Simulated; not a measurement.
The calculation used DFT PBE, scalar-relativistic, plane waves, PAW. All cells share a 420 eV cutoff and Γ-centred k meshes spaced about 0.3 Å⁻¹ or finer (0.25 for metals, 2π included). No spin polarisation in the final relaxations.

Temperature and zero-point effects are left out. All come from trial cells, and lower structures may exist.

Question: Order these relaxed structures of Ge2Sb2Se by energy, lowest first, with the energy over the lowest of them.
A.

```
CELL_PARAMETERS angstrom
5.40169 0.00000 0.00000
0.00000 5.40169 0.00000
0.00000 0.00000 8.68164
ATOMIC_POSITIONS crystal
Ge 0.50000 0.00000 0.91201
Ge 0.00000 0.50000 0.08799
Ge 0.00000 0.00000 0.50000
Ge 0.50000 0.50000 0.50000
Sb 0.50000 0.00000 0.59655
Sb 0.00000 0.50000 0.40345
Sb 0.00000 0.00000 0.00000
Sb 0.50000 0.50000 0.00000
Se 0.50000 0.00000 0.24723
Se 0.00000 0.50000 0.75277
```

B.

```
CELL_PARAMETERS angstrom
2.04997 1.18355 8.46871
-2.04997 1.18355 8.46871
0.00000 -2.36710 8.46871
ATOMIC_POSITIONS crystal
Ge 0.60361 0.60361 0.60361
Ge 0.39639 0.39639 0.39639
Sb 0.20546 0.20546 0.20546
Sb 0.79454 0.79454 0.79454
Se 0.00000 0.00000 0.00000
```

C.

```
CELL_PARAMETERS angstrom
11.48304 0.00000 0.00000
0.00000 2.09641 3.58238
0.00000 -2.09641 3.58238
ATOMIC_POSITIONS crystal
Ge 0.81226 0.99703 0.99703
Ge 0.18774 0.99703 0.99703
Sb 0.29498 0.66061 0.66061
Sb 0.70502 0.66061 0.66061
Se 0.00000 0.84812 0.84812
```

D.

```
CELL_PARAMETERS angstrom
6.02614 -3.61469 0.00000
6.02614 3.61469 0.00000
0.00000 0.00000 6.92060
ATOMIC_POSITIONS crystal
Ge 0.31071 0.01230 0.21435
Ge 0.98770 0.68929 0.21435
Ge 0.01230 0.31071 0.71435
Ge 0.68929 0.98770 0.71435
Sb 0.93136 0.34593 0.32744
Sb 0.65407 0.06864 0.32744
Sb 0.06864 0.65407 0.82744
Sb 0.34593 0.93136 0.82744
Se 0.30622 0.69378 0.35341
Se 0.69378 0.30622 0.85341
```

Answer: D (0 meV/atom), C (59 meV/atom), B (77 meV/atom), A (222 meV/atom). Forms: D Cmc2_1; C Amm2; B R-3m; A P4/nmm. Counting Ge or Sb atoms around Se (for each partner element, those within 1.25 times its shortest distance or 1.15 times the sum of covalent radii, where it is the nearest in units of that sum or under 1.3; the shortest distance is added where it exceeds 1.18 times the sum of covalent radii): D has Se 2; C has Se 2; B has Se 6 from 2.9 Å; A has Se 10.

Weakly bound directions are ill-defined at this level, which has no dispersion term (Amm2), and this can change margins and order among such cells. These runs have no spin–orbit coupling, which can matter for Sb. Cells relaxed within their symmetry can be saddle points. Some structure types and database cells were kept out of the candidates from the start, so a known form may be missing.

Cost: 8 of the runs behind this (PBE cell relaxation; inputs of 5 to 10 atoms) took 25 s to 11 min of wall time each (median 2.1 min), on one thread of Intel Xeon Platinum 8259CL (Skylake/Cascade Lake). Launch command: `dft run input.yaml --threads 1 --pin off --max-ram 2560MiB --backend cpu --events-out ev --progress --plain --runs-dir out`. The hosts were shared with other jobs. The program was a development build.
